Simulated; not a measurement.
Energy, volume and coordination in Si2Sn3

The calculation used an electronic-structure code, DFT PBE, scalar-relativistic, plane waves, PAW. Settings: cutoff 420 eV, Γ-centred meshes spaced at most about 0.3 Å⁻¹, and about 0.25 Å⁻¹ or finer for metals (2π included), Gaussian smearing. No spin polarisation.

Temperature and zero-point effects are left out. Rows are sorted by volume; energies count from the lowest form computed. Coordination counts Si atoms around Sn (those within 1.25 times the shortest such distance or 1.15 times the sum of covalent radii, 1.27 where that leaves under three; a plus sign parts nearer from farther groups; the shortest distance is added where it exceeds 1.18 times the sum of covalent radii; a slash parts the counts of unlike sites).

```
row      form    source  atoms                      coordination  V (Å³/atom)  gap on mesh (eV)  ΔE (meV/atom)
  1    I4/mmm  invented      5    Sn 5 from 3.0 Å/2+8 from 4.6 Å         22.9                 0              ?
  2    P6/mmm  invented      5              Sn 1/2+12 from 5.9 Å         23.8                 0            188
  3     P-6m2  invented     10  Sn 2 from 4.4 Å/3/3+1 from 3.0 Å         24.0                 0             83
  4      R-3m  invented      5    Sn 3 from 3.0 Å/6+2 from 4.9 Å         24.1                 0              0
  5     P-3m1  invented     10      Sn 1 from 4.8 Å/4 from 3.0 Å         24.5                 0             15
  6  P6_3/mmc  invented     10      Sn 2 from 4.8 Å/4 from 3.0 Å         24.5                 0             16
```

The cell of row 1:

```xyz
5
Lattice="-1.6779 1.6779 10.1717 1.6779 -1.6779 10.1717 1.6779 1.6779 -10.1717" Properties=species:S:1:pos:R:3 pbc="T T T"
Si    0.0000    0.0000    5.5283
Si    0.0000    0.0000   14.8152
Sn    0.0000    0.0000   17.8537
Sn    0.0000    0.0000    2.4897
Sn    0.0000    0.0000   10.1717
```

**Question.** Estimate the missing energy, and say where the row ranks.

**Answer.** 71 meV/atom, which puts it above row 6 and below row 3. Counting Si atoms around Sn, row 1 has Sn 5 from 3.0 Å/2+8 from 4.6 Å and the lowest form (row 4) has Sn 3 from 3.0 Å/6+2 from 4.9 Å.

An observed structure of this formula, if there is one, may be missing.

For metals, differences of a few meV/atom aren't resolved. Cells relaxed within their symmetry can be saddle points. Some candidate types were left out of the draw beforehand, so a known form may be missing.

At 71 meV/atom, the I4/mmm form ranks fourth of the six, so the densest packing isn't the most favourable. Volume orders the energies only loosely: the three most open forms are the three lowest, with two of them close to the R-3m minimum, but among the three denser forms the highest is P6/mmm, not the densest. In the I4/mmm cell, silicon forms buckled square double layers separated by tin slabs. Each Si has its four nearest Si neighbours on one side, far from the tetrahedral arrangement that suits sp³ bonding, and the Si–Sn contacts from 3.0 Å are too long for normal single bonds. This strained silicon network probably accounts for much of the energy penalty, with the tin packing also contributing. The volumes of all six forms are nearer to a mixture of diamond-type silicon and white tin than to one with grey tin, which fits the absence of a gap. Silicon and tin are known to be nearly immiscible as solids, and the ranking among these forms gives no evidence that any of them would resist separation into the elements.
